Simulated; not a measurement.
**Trial structures of Al2SiO: starts and ends**

These are results of an electronic-structure code, DFT PBE, scalar-relativistic, plane waves, PAW, not measurements. All cells share a 420 eV cutoff and Γ-centred k meshes spaced at most about 0.3 Å⁻¹ (about 0.25 or finer for metals, 2π included). No spin polarisation in the final relaxations.

Each guess was relaxed in cell and atoms at zero pressure, within the symmetry of its start. These are static total energies at zero pressure. Coordination counts Al or Si atoms around O (for each partner element, those within 1.25 times its shortest distance or 1.15 times the sum of covalent radii, where it is the nearest in units of that sum or under 1.3; the shortest distance is added where it is long for a bond).

| guess | made from | start group | V start (Å³/atom) | end group | V end (Å³/atom) | coordination at the end | gap on mesh (eV) | E over the lowest end (meV/atom) |
| --- | --- | --- | --- | --- | --- | --- | --- | --- |
| 1 | random cell | I4/mmm | 13.4 | I4/mmm | 13.5 | O 8 from 2.6 Å | 0 | 706 |
| 2 | random cell | P6/mmm | 14.7 | P6/mmm | 16.8 | O 2 | 0 | 510 |
| 3 | GaAgSe2 type | P-4m2 | 15.0 | P-4m2 | 15.9 | O 4 | 0 | 0 |
| 4 | random cell | P4/mmm | 13.2 | P4/mmm | 14.6 | O 8 from 2.4 Å | 0 | 609 |
| 5 | LiYS2 type | P4/mmm | 13.8 | ? | ? | ? | ? | ? |
| 6 | Tb2InAg type | P4/mmm | 14.3 | P4/mmm | 12.7 | O 8 from 2.4 Å | 0 | 475 |
| 7 | ZnCu2Ni type | P4/mmm | 12.7 | P4/mmm | 13.1 | O 8 from 2.6 Å | 0 | 578 |

Guess 5 as it starts:

```
CELL_PARAMETERS angstrom
3.44196 0.00000 0.00000
0.00000 3.44196 0.00000
0.00000 0.00000 4.66737
ATOMIC_POSITIONS crystal
Al 0.50000 0.50000 0.00000
Al 0.00000 0.00000 0.50000
Si 0.00000 0.00000 0.00000
O 0.50000 0.50000 0.50000
```

Question: Predict the end of this guess and its energy over the lowest end.

Answer: It ends in space group P4/mmm (No. 123), with a = 3.475 Å, c = 4.754 Å, 14.4 Å³/atom and no gap. It lies 0.30 eV/atom over the lowest end, above guess 3 and below guess 6. Counting Al or Si atoms around O, this end has O 6 from 2.4 Å and the lowest (guess 3) has O 4.

```cif
data_structure
_symmetry_space_group_name_H-M 'P 1'
_symmetry_Int_Tables_number 1
_cell_length_a 3.4749
_cell_length_b 3.4749
_cell_length_c 4.7539
_cell_angle_alpha 90.000
_cell_angle_beta 90.000
_cell_angle_gamma 90.000
_cell_volume 57.40
loop_
_atom_site_label
_atom_site_type_symbol
_atom_site_fract_x
_atom_site_fract_y
_atom_site_fract_z
_atom_site_occupancy
Al1 Al 0.50000 0.50000 0.00000 1
Al2 Al 0.00000 0.00000 0.50000 1
Si1 Si 0.00000 0.00000 0.00000 1
O1 O 0.50000 0.50000 0.50000 1
```

The zero of energy is the elements' standard structures at the same level (O₂ as a molecule); no fitted shifts are applied.

Question: Is the lowest end bound against the elements?

Answer: Yes: its formation energy is −0.74 eV/atom. It lies below the elements, which doesn't yet make it stable against other compounds or structures.

Cells relaxed within their symmetry can be saddle points. A lower structure may well exist outside this small set. Some structure types and database cells were kept out of the candidates from the start, so a known form may be missing.

Timing: 7 of the runs behind this (PBE cell relaxation; inputs of 4 atoms) took 15 s to 1.9 min of wall time each (median 23 s), on one thread of Intel Xeon 6975P-C (Granite Rapids). Launch command: `dft run input.yaml --threads 1 --pin off --max-ram 2560MiB --backend cpu --events-out ev --progress --plain --runs-dir out`. The hosts were shared, and the program was a development build.
